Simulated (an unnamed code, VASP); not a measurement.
# Si14C13 (Si_C) in two plane-wave programs

Aim: how closely do two programs agree when they are given the same cell, functional and k mesh? The cell is taken from a series of runs on this material, whose earlier steps may have relaxed, scaled, displaced or heated it; both programs get it as it stands.

Main program and level: unnamed code; plane waves, with VASP 6.6.1 beside it; PBEsol.

### 1. Starting point

The cell holds 54 atoms: 28 Si and 26 C. Its edges and angles: a = 9.242 Å, b = 9.242 Å, c = 9.242 Å, α = 60.0°, β = 60.0°, γ = 60.0°. It derives from SiC (SiC (F-43m)). Nearest the centre at fractional (0.417, 0.417, 0.417): Si15 at 0.02 Å, Si18 at 2.12 Å, Si24 at 2.12 Å, Si16 at 2.13 Å, Si14 at 2.16 Å, C47 at 3.13 Å, C49 at 3.13 Å, C43 at 3.13 Å. The cell carries charge −2.

Structure file:

```cif
data_structure
_symmetry_space_group_name_H-M 'P 1'
_symmetry_Int_Tables_number 1
_cell_length_a 9.2417
_cell_length_b 9.2417
_cell_length_c 9.2417
_cell_angle_alpha 60.000
_cell_angle_beta 60.000
_cell_angle_gamma 60.000
_cell_volume 558.13
loop_
_atom_site_label
_atom_site_type_symbol
_atom_site_fract_x
_atom_site_fract_y
_atom_site_fract_z
_atom_site_occupancy
Si1 Si 0.99954 0.99980 0.00053 1
Si2 Si 0.99882 0.00027 0.33449 1
Si3 Si 0.99930 0.99999 0.66765 1
Si4 Si 0.99950 0.33390 0.00062 1
Si5 Si 0.00121 0.33300 0.33302 1
Si6 Si 0.99929 0.33409 0.66727 1
Si7 Si 0.99933 0.66732 0.00054 1
Si8 Si 0.99919 0.66720 0.33415 1
Si9 Si 0.99967 0.66691 0.66693 1
Si10 Si 0.33347 0.00007 0.99994 1
Si11 Si 0.33226 0.00203 0.33347 1
Si12 Si 0.33284 0.00020 0.66748 1
Si13 Si 0.33206 0.33296 0.00228 1
Si14 Si 0.32056 0.32121 0.32160 1
Si15 Si 0.41546 0.41537 0.41636 1
Si16 Si 0.32212 0.32325 0.69903 1
Si17 Si 0.33304 0.66728 0.00032 1
Si18 Si 0.32265 0.69780 0.32376 1
Si19 Si 0.33319 0.66686 0.66698 1
Si20 Si 0.66655 0.00006 0.00025 1
Si21 Si 0.66640 0.00025 0.33399 1
Si22 Si 0.66628 0.00034 0.66739 1
Si23 Si 0.66615 0.33401 0.00037 1
Si24 Si 0.69821 0.32312 0.32313 1
Si25 Si 0.66610 0.33399 0.66727 1
Si26 Si 0.66585 0.66703 0.00073 1
Si27 Si 0.66605 0.66679 0.33426 1
Si28 Si 0.66618 0.66639 0.66716 1
C29 C 0.08289 0.08350 0.08394 1
C30 C 0.08229 0.08287 0.41801 1
C31 C 0.08298 0.08398 0.75027 1
C32 C 0.08222 0.41800 0.08321 1
C33 C 0.07578 0.41810 0.41833 1
C34 C 0.07677 0.41736 0.75586 1
C35 C 0.08313 0.74995 0.08422 1
C36 C 0.07700 0.75554 0.41741 1
C37 C 0.08317 0.74999 0.75043 1
C38 C 0.41688 0.08284 0.08339 1
C39 C 0.41742 0.07662 0.41847 1
C40 C 0.41671 0.07775 0.75553 1
C41 C 0.41719 0.41816 0.07688 1
C42 C 0.41640 0.41714 0.75625 1
C43 C 0.41640 0.75545 0.07816 1
C44 C 0.41630 0.75609 0.41730 1
C45 C 0.41576 0.75049 0.75071 1
C46 C 0.74920 0.08390 0.08410 1
C47 C 0.75441 0.07770 0.41788 1
C48 C 0.74933 0.08414 0.75034 1
C49 C 0.75478 0.41742 0.07777 1
C50 C 0.75514 0.41715 0.41752 1
C51 C 0.74976 0.41638 0.75083 1
C52 C 0.74931 0.75003 0.08429 1
C53 C 0.74960 0.75055 0.41679 1
C54 C 0.74947 0.75034 0.75056 1
```

### 2. The unnamed code: single point, PBEsol

The unnamed code runs on its default PAW (the set named soft_2) files.

A single point takes one fixed geometry, so differences don't come from the geometry; what else differs is listed under the comparison.

input.yaml

```yaml
crystal:
  checkpoint: "../qm2_M2.relax.run"
  host: checkpoint
total_charge: -2
basis:
  ecutwfc: 420
  xc_grid: 2
hamiltonian:
  xc: pbesol
kpoints:
  mp_grid: { grid: [2, 2, 2], shift: [0.5, 0.5, 0.5] }
magnetization:
  spin_polarized: true
  initial_magnetization: 2
  spin_locking: { lock_magnetization: hard }
scf:
  occupations: { method: fermi_dirac, width: 0.01 }
  max_iter: 100
output:
  forces: true
  eigenvalues: true
  charged_corrections:
    epsilon: 7.01
    static_epsilon: 10.34
    defect_position: [0.416667, 0.416667, 0.416667]
  eigenstates: { localisation: true }
  populations: true
  efg: {}
checkpoint:
  write: "../qm2_M2.pbesol.run"
  compress: false
  write_wavefunctions: false
  write_every: 100000
```

Launch:

```console
$ dft run input.yaml --threads 4 --pin off --max-ram 7536MiB --backend cpu --events-out ev --progress --plain --runs-dir out
```

Numbers of over 12 decimals in the logs are rounded to 6 here.

The log of the run:

```text
crystal.checkpoint: the structure is that of <dir>, a `relax` run, at its step 8: its result, under r2scan at a charge of -2 e; 54 atoms read, 0 with a starting moment; this deck's functional is pbesol; no density is read with it (checkpoint.read); crystal.structure_sha256 for this input is
Engine: dft, aarch64-unknown-linux-gnu
Pseudopotentials: kind: paw
Pseudopotential: Si, paw, valence charge 4, recommended cutoff 420 eV (normal), Si.paw
Pseudopotential: C, paw, valence charge 4, recommended cutoff 420 eV (normal), C.paw
Functional definition: PBEsol
  exchange = pbesol_x
  correlation = pbesol_c
Crystal: 54 atoms, lattice volume = 558.130 Å³
Basis set: ecut = 420 eV, 10969 PW (Γ), exchange–correlation on 128×128×128 points (8 copies of the dense FFT grid, shifted against one another)
Bands: 164, of which v1, the nominal top of the filled ones, is band 109 counted from 1 (108 counted from 0)
Symmetry: 1 space group operations
Space group: P1 (ITA 1), of the structure as read, at distance tolerance 8.2e-5 Å
Magnetic group: BNS 1.1 (UNI 1), of the structure as read, at distance tolerance 8.2e-5 Å
k-points: 4 of 8 (time reversal used)
Non-local potential: Si, projectors of the file, l = 0: 2, l = 1: 2, l = 2: 2
Non-local potential: C, projectors of the file, l = 0: 2, l = 1: 2, l = 2: 1
PAW form: soft (Blöchl's): semilocal exchange-correlation on the pseudo side does not see the compensation charge
PAW frozen core: Si, regenerated for the run's functional, and the local potential with it (the file was generated under x = pbe(κ = 0.804, μ = 0.219515), c = pbe(β = 0.066725))
PAW frozen core: C, regenerated for the run's functional, and the local potential with it (the file was generated under x = pbe(κ = 0.804, μ = 0.219515), c = pbe(β = 0.066725))
PAW one-centre angular grid: Si, 110 points (default); XC on 64 Gauss nodes
PAW one-centre angular grid: C, 110 points (default); XC on 64 Gauss nodes
Initial density: superposition of atomic densities (chi_scale 0.1, normalization cell)
Starting moments: Σ|m| = 2 μB on 54 of 54 sites
Initial wavefunctions: pseudopotential atomic-orbital guess
Functional: x = pbesol(κ = 0.804, μ = 0.123457), c = pbesol(β = 0.046)
SCF iter   1: F=—  HF=-23843.348517 eV  |F-HF|=—  |Δ(HF+E_count)|=         —  Δρ=7.13e-2 (↑6.91e-2 ↓7.13e-2)  dr2=1.33e2  dr2_m=1.64e-2  M=2.000 μB ∫|m|=2.000 μB  β_m=0.30  ethr=3.10e-3  ⟨swp⟩=6.0  Hψ=5918  notcnv=0  defer=210
preconditioner: auto → Resta (q_TF=auto, 2.333 Å⁻¹)  ε∞=4.3  [insulator: Δε(μ)=0.101 eV  Ē_g=12.710 eV  σ=0.010 eV  W_gap=0.50  n_scr=112 (ndim 8)  ℏωp=23.2 eV  f_vac=0.000  D(μ)=15.60/eV (n_scr^D=112)  ε∞_Penn≈4.3]
spin=Collinear: Resta preconditioning applied to the charge; magnetization (m = ρ↑ − ρ↓) channel mixes plain (no charge-response kernel on spin).
SCF iter   2: F=—  HF=-23814.848907 eV  |F-HF|=—  |Δ(HF+E_count)|=    2.85e1  Δρ=4.04e-2 (↑3.87e-2 ↓4.04e-2)  dr2=4.11e1  dr2_m=8.76e-3  M=2.000 μB ∫|m|=2.000 μB  β_m=0.48  ethr=3.10e-3  ⟨swp⟩=3.0  Hψ=2461  notcnv=0  defer=391
SCF iter   3: F=—  HF=-23802.428295 eV  |F-HF|=—  |Δ(HF+E_count)|=    1.24e1  Δρ=1.02e-2 (↑9.92e-3 ↓1.02e-2)  dr2=1.40e0  dr2_m=1.51e-3  M=2.000 μB ∫|m|=2.000 μB  β_m=0.72  ethr=3.10e-3  ⟨swp⟩=3.0  Hψ=2185  notcnv=0  defer=385
SCF iter   4: F=—  HF=-23802.098258 eV  |F-HF|=—  |Δ(HF+E_count)|=   3.30e-1  Δρ=1.20e-3 (↑1.18e-3 ↓1.20e-3)  dr2=2.21e-2  dr2_m=7.53e-5  M=2.000 μB ∫|m|=2.002 μB  β_m=0.86  ethr=6.44e-4  ⟨swp⟩=2.0  Hψ=1565  notcnv=0  defer=385
SCF iter   5: F=—  HF=-23802.104109 eV  |F-HF|=—  |Δ(HF+E_count)|=   5.85e-3  Δρ=2.74e-4 (↑2.74e-4 ↓2.65e-4)  dr2=8.77e-4  dr2_m=4.25e-6  M=2.000 μB ∫|m|=2.003 μB  β_m=0.93  ethr=1.01e-5  ⟨swp⟩=2.4  Hψ=1652  notcnv=0  defer=385
SCF iter   6: F=—  HF=-23802.104508 eV  |F-HF|=—  |Δ(HF+E_count)|=   3.99e-4  Δρ=6.74e-5 (↑6.54e-5 ↓6.74e-5)  dr2=1.40e-4  dr2_m=1.05e-7  M=2.000 μB ∫|m|=2.003 μB  β_m=0.85  ethr=4.02e-7  ⟨swp⟩=2.0  Hψ=1749  notcnv=0  defer=385
SCF iter   7: F=—  HF=-23802.104474 eV  |F-HF|=—  |Δ(HF+E_count)|=   3.38e-5  Δρ=1.49e-5 (↑1.49e-5 ↓1.44e-5)  dr2=6.37e-6  dr2_m=1.51e-8  M=2.000 μB ∫|m|=2.003 μB  β_m=0.84  ethr=6.41e-8  ⟨swp⟩=2.0  Hψ=1762  notcnv=0  defer=385
SCF iter   8: F=—  HF=-23802.104769 eV  |F-HF|=—  |Δ(HF+E_count)|=   2.95e-4  Δρ=3.12e-6 (↑2.99e-6 ↓3.12e-6)  dr2=1.50e-7  dr2_m=1.60e-9  M=2.000 μB ∫|m|=2.003 μB  β_m=0.87  ethr=2.92e-9  ⟨swp⟩=2.0  Hψ=1664  notcnv=0  defer=385
SCF iter   9: F=-23802.104769 eV  HF=-23802.104769 eV  |F-HF|=1.50e-9  |Δ(HF+E_count)|=   3.14e-8  Δρ=6.01e-7 (↑6.01e-7 ↓5.79e-7)  dr2=6.81e-9  dr2_m=1.66e-10  M=2.000 μB ∫|m|=2.003 μB  ethr=4.59e-11  ⟨swp⟩=15.2  Hψ=8025  notcnv=0
SCF 1 converged in 9 iterations: F = -23802.104769 eV  dr2 = 6.81e-9
  greatest PAW one-centre occupation: 0.701 electrons in one spin orbital (limit 2), on the Si atom at site 27 (counted from 0), in its partial waves of l = 0
[...]
electrostatic potential = -418.600485 V   contact ρ = 859.983487 e/Å³   contact ρ_s (e/Å³): all electrons +0.218191, valence +0.211302
--- Charged-cell corrections in eV (Makov–Payne, q = -2.000 e, ε = 7.010 of the electrons, 10.340 with the ions) ---
  F (periodic)     = -23802.104769  (uncorrected; the corrections below are reported, never added to it)
  E_corr1          = +1.441202  (monopole, q²α_M/2εL)
  F Makov-Payne    = n/a  (the rows are of the electrons' constant alone; dft place-levels tells what screens the charge)
  no potential alignment in this run, which stands beside a crystal: run the host's input off dft write-host-input, and read the two finished runs by dft place-levels (neither reads a slab, a wire or a sheet, whose cell leaves a vacuum)
--- Band table (eV; the first three rows and the last of 8) ---
  k-point 0 ↑: bands = [... 105 lower, 9.6276, 10.1204, 10.1255, 11.5736, 11.7513, 11.7749, 12.3997, 12.4831, ... 51 higher]
  k-point 1 ↑: bands = [... 105 lower, 9.1460, 9.7689, 9.9445, 11.1268, 12.3027, 12.4290, 12.7878, 12.9100, ... 51 higher]
  k-point 2 ↑: bands = [... 105 lower, 9.1426, 9.7683, 9.9486, 11.1276, 12.3127, 12.4174, 12.7969, 12.8996, ... 51 higher]
  k-point 3 ↓: bands = [... 105 lower, 9.1814, 9.8126, 9.9749, 11.2954, 12.4616, 12.5657, 12.9465, 13.0436, ... 51 higher]
--- Löwdin populations: 54 sites ---
  site symbol       q [e]    m [muB]
     0     Si      3.0020     0.0465
     1      C      4.9894     0.0201
     2     Si      2.9855     0.0477
     3      C      4.9893     0.0181
     4     Si      2.9990     0.0451
     5      C      4.9851     0.0185
     6     Si      2.9854     0.0483
     7      C      4.9899     0.0176
     8     Si      2.9915     0.0506
     9      C      4.9907     0.0217
    10     Si      2.9851     0.0426
    11      C      4.9902     0.0161
    12     Si      2.9979     0.0451
    13      C      4.9856     0.0178
    14     Si      2.9857     0.0423
    15      C      4.9902     0.0160
    16     Si      2.9886     0.0412
    17      C      4.9843     0.0169
    18     Si      2.9855     0.0476
    19      C      4.9892     0.0182
    20     Si      2.9903     0.0491
    21      C      4.9903     0.0204
    22     Si      2.9854     0.0422
    23      C      4.9903     0.0164
[...]
46     Si      2.9876     0.0412
    47      C      4.9837     0.0156
    48     Si      2.9883     0.0412
    49      C      4.9845     0.0169
    50     Si      2.9885     0.0408
    51      C      4.9830     0.0158
    52     Si      2.9993     0.0386
    53      C      4.9818     0.0167
  spilling = 0.011285 (of n_electrons = 218.000000)
```

The job ended after 64 s (4 threads of Arm Neoverse V1, shared host; peak memory 2.1 GiB).

In the SCF lines HF is the Harris–Foulkes energy and dr2 the Hartree energy of the density residual, in eV; the loop may stop once dr2 is under the threshold and the program's other checks hold. Hψ counts applications of the Hamiltonian.

### 3. VASP: single point, PBEsol

The same cell, functional, mesh and smearing now go to VASP, with its own data sets.

Lines of VASP's logs that name or quote its potential files are left out.

INCAR

```
SYSTEM = Si14C13
PREC = Accurate
ENCUT = 520
EDIFF = 1E-06
NELM = 200
ISMEAR = -1
SIGMA = 0.01
LREAL = Auto
ALGO = Normal
GGA = PS
NELECT = 218
NBANDS = 152
ISPIN = 2
MAGMOM = 0.01 0.01 0.01 0.01 0.01 0.01 0.01 0.01 0.01 0.01 0.01 0.01 0.01 0.01 0.01 0.01 0.01 0.01 0.01 0.01 0.01 0.01 0.01 0.01 0.01 0.01 0.01 0.01 0.01 0.01 0.01 0.01 0.01 0.01 0.01 0.01 0.01 0.01 0.01 0.01 0.01 0.01 0.01 0.01 0.01 0.01 0.01 0.01 0.01 0.01 0.01 0.01 0.01 0.01
LORBIT = 11
LWAVE = .FALSE.
LCHARG = .FALSE.
ISIF = 2
ISYM = 0
NUPDOWN = 2
LASPH = .TRUE.
GGA_COMPAT = .FALSE.
KPAR = 4
```

POSCAR

```
Si14C13
1.0
    0.0000000000      6.5348422423      6.5348422423
    6.5348422423      0.0000000000      6.5348422423
    6.5348422423      6.5348422423      0.0000000000
Si C
28 26
Direct
    0.9995360163      0.9998046929      0.0005255718
    0.9988219425      0.0002745627      0.3344884851
    0.9992970248      0.9999878810      0.6676492567
    0.9995020822      0.3338964322      0.0006178337
    0.0012051221      0.3330005084      0.3330153019
    0.9992924323      0.3340911153      0.6672716945
    0.9993343924      0.6673170711      0.0005441717
    0.9991854292      0.6671958075      0.3341476634
    0.9996726904      0.6669083076      0.6669310250
    0.3334736008      0.0000721248      0.9999443873
    0.3322568464      0.0020276583      0.3334652886
    0.3328431571      0.0002045956      0.6674818788
    0.3320613334      0.3329638569      0.0022777593
    0.3205566810      0.3212107828      0.3216003925
    0.4154619739      0.4153685255      0.4163589480
    0.3221210147      0.3232495893      0.6990266726
    0.3330419582      0.6672756534      0.0003232237
    0.3226548608      0.6978037436      0.3237561640
    0.3331873161      0.6668558010      0.6669780661
    0.6665504835      0.0000642882      0.0002491020
    0.6664039714      0.0002515860      0.3339909972
    0.6662801199      0.0003351551      0.6673887801
    0.6661537857      0.3340076911      0.0003741920
    0.6982081309      0.3231197459      0.3231254585
    0.6661013552      0.3339931011      0.6672676077
    0.6658522835      0.6670280367      0.0007253687
    0.6660518869      0.6667871556      0.3342589954
    0.6661843484      0.6663906957      0.6671550731
    0.0828863856      0.0835041521      0.0839404899
    0.0822917747      0.0828703582      0.4180099958
    0.0829756196      0.0839827814      0.7502726639
    0.0822240608      0.4180023144      0.0832090347
    0.0757831092      0.4181012252      0.4183250789
    0.0767659762      0.4173636300      0.7558646638
    0.0831343431      0.7499529894      0.0842158855
    0.0770027079      0.7555423454      0.4174077770
    0.0831747627      0.7499852317      0.7504321806
    0.4168802963      0.0828355357      0.0833921167
    0.4174156874      0.0766226481      0.4184688123
    0.4167061857      0.0777473823      0.7555252493
    0.4171938810      0.4181644908      0.0768804897
    0.4163977692      0.4171367270      0.7562459878
    0.4163960698      0.7554456412      0.0781552622
    0.4163029208      0.7560851237      0.4172952189
    0.4157559050      0.7504912913      0.7507055496
    0.7492037230      0.0839027237      0.0840964442
    0.7544133436      0.0777046709      0.4178791536
    0.7493251209      0.0841370460      0.7503412470
    0.7547760051      0.4174201611      0.0777723419
    0.7551393330      0.4171470269      0.4175205705
    0.7497560470      0.4163811748      0.7508284630
    0.7493083922      0.7500279611      0.0842926944
    0.7496039600      0.7505490256      0.4167902031
    0.7494705309      0.7503436843      0.7505586133
```

KPOINTS

```
Points of the shifted mesh
8
Reciprocal
 0.2500000000  0.2500000000  0.2500000000 1
 0.2500000000  0.2500000000  0.7500000000 1
 0.2500000000  0.7500000000  0.2500000000 1
 0.2500000000  0.7500000000  0.7500000000 1
 0.7500000000  0.2500000000  0.2500000000 1
 0.7500000000  0.2500000000  0.7500000000 1
 0.7500000000  0.7500000000  0.2500000000 1
 0.7500000000  0.7500000000  0.7500000000 1
```

PAW data sets: Si and C (PBE family, release 64).

Launch:

```console
$ mpirun -np 8 vasp_std
```

The log of the run:

```text
[banner, memory and clock lines left out]
running    8 mpi-ranks, on    1 nodes
[...]
|                                                                             |
|           W    W    AA    RRRRR   N    N  II  N    N   GGGG   !!!           |
|           W    W   A  A   R    R  NN   N  II  NN   N  G    G  !!!           |
|           W    W  A    A  R    R  N N  N  II  N N  N  G       !!!           |
|           W WW W  AAAAAA  RRRRR   N  N N  II  N  N N  G  GGG   !            |
|           WW  WW  A    A  R   R   N   NN  II  N   NN  G    G                |
|           W    W  A    A  R    R  N    N  II  N    N   GGGG   !!!           |
|                                                                             |
|     For optimal performance we recommend to set                             |
|       NCORE = 2 up to number-of-cores-per-socket                            |
|     NCORE specifies how many cores store one orbital (NPAR=cpu/NCORE).      |
|     This setting can greatly improve the performance of VASP for DFT.       |
[...]
the old and the new charge density differ
 old charge density:   216.00000 new  218.00000
BRMIX: very serious problems
 the old and the new charge density differ
 old charge density:   216.00000 new  218.00000
BRMIX: very serious problems
 the old and the new charge density differ
 old charge density:   216.00000 new  218.00000
BRMIX: very serious problems
 the old and the new charge density differ
 old charge density:   216.00000 new  218.00000
    0.459E+01
DAV:   6    -0.402791455110E+03    0.46128E+02   -0.14136E+02  5584   0.216E+01    0.214E+01
DAV:   7    -0.401128150022E+03    0.16633E+01   -0.13596E+01  6224   0.706E+00    0.881E+00
DAV:   8    -0.400762896979E+03    0.36525E+00   -0.96436E-01  5784   0.204E+00    0.257E+00
DAV:   9    -0.400723715852E+03    0.39181E-01   -0.10933E-01  5752   0.744E-01    0.708E-01
DAV:  10    -0.400724410743E+03   -0.69489E-03   -0.89051E-03  5848   0.211E-01    0.416E-01
DAV:  11    -0.400724704037E+03   -0.29329E-03   -0.11728E-03  5744   0.803E-02    0.139E-01
DAV:  12    -0.400724778045E+03   -0.74008E-04   -0.29850E-04  5600   0.443E-02    0.562E-02
DAV:  13    -0.400724786366E+03   -0.83212E-05   -0.47405E-05  5768   0.169E-02    0.333E-02
DAV:  14    -0.400724787316E+03   -0.95031E-06   -0.85365E-06  5888   0.819E-03
   1 F= -.40072479E+03 E0= -.40072252E+03  d E =-.453478E-02  mag=     2.0001
```

From OUTCAR (step 3):

```text
  FREE ENERGIE OF THE ION-ELECTRON SYSTEM (eV)
  ---------------------------------------------------
  free  energy   TOTEN  =      -400.7247873163 eV

  energy  without entropy=     -400.7202525390  energy(sigma->0) =     -400.72251993

 magnetization (x)
# of ion       s       p       d       tot
------------------------------------------
    1        0.001   0.009   0.000   0.011
    2        0.002   0.010   0.000   0.011
    3        0.001   0.008   0.000   0.010
    4        0.002   0.009   0.000   0.011
    5        0.002   0.010   0.000   0.011
    6        0.001   0.008   0.000   0.009
    7        0.001   0.008   0.000   0.009
    8        0.001   0.008   0.000   0.009
    9        0.001   0.007   0.000   0.009
   10        0.002   0.010   0.000   0.011
   11        0.002   0.009   0.000   0.011
   12        0.001   0.008   0.000   0.009
   13        0.002   0.009   0.000   0.011
[...]
--------------------------------------------------
tot          0.173   0.209   0.000   0.382
```

The cell is charged against a uniform background.

The run ends at a pressure of 13.24 GPa, with forces up to 0.25 eV/Å.

### 4. Differences

Known differences besides the potentials themselves: VASP starts from the moments at which the unnamed code ended; the cutoff is 420 eV in the unnamed code and 520 eV in VASP (PREC = Accurate, projectors in real space); the unnamed code makes its cores anew for this functional, VASP keeps those of its PBE data sets. Total energies have different zeros and are not compared.

Compared:

```
                             quantity  unnamed  VASP  difference
total moment, fixed by the input (μB)    2.00  2.00        0.00
```

Forces on 10 of the 54 atoms, those with the largest forces and the largest differences (eV/Å; atoms numbered as in POSCAR):

```
atom        unnamed x, y, z           VASP x, y, z
 Si5  0.116, -0.113, -0.163  0.112, -0.113, -0.163
Si10  0.113, -0.024, -0.082  0.116, -0.024, -0.082
Si11  -0.178, 0.065, -0.157  -0.178, 0.062, -0.158
Si13  -0.159, -0.128, 0.106  -0.159, -0.129, 0.103
Si14    0.113, 0.077, 0.103    0.111, 0.076, 0.101
Si16   0.077, 0.108, -0.094   0.078, 0.109, -0.096
Si18   0.136, -0.160, 0.129   0.138, -0.164, 0.132
 C34  -0.023, -0.044, 0.042  -0.032, -0.046, 0.050
 C36  -0.021, 0.049, -0.048  -0.029, 0.056, -0.049
 C50  0.035, -0.008, -0.007  0.046, -0.010, -0.008
```

The forces differ by 2.7 meV/Å r.m.s., which is 4.8 % of the r.m.s. force of 0.057 eV/Å (both taken over all components). The cell carries a charge of -2 e against a uniform background, so its pressure also hangs on how the neutralising background is counted, and in a defect's cell a gap may be the spacing between its levels.

### 5. Summary of results

```yaml
r_m_s_force_difference_single_point_pbesol: 2.7 meV/Å
```

The r.m.s. force difference is 2.7 meV/Å (single point, PBEsol), within the 12 meV/Å picked in this series as the mark of a large difference. The single point, PBEsol pair compares unlike magnetic states, so its differences don't measure the programs. VASP runs on this material, other cells and data sets included, that failed, so that no pair exists: single point, r2SCAN (timeout). How closely two codes agree says nothing of how well the functional describes the real material.

[Lines on the potential files, build, host, timing and source positions are cut from VASP's logs without a mark.]

[Logs are printed without paths, hosts, clocks, repeated set-up lines and the standing remarks that a program may print on its own settings, such as how far it seeks lower states.]

[Hosts, paths, dates, database ids (printed as entryN), source tags and the programs' standing remarks are cut or masked in the printed files.]

[VASP runs that did not converge can be left out without a line of their own.]
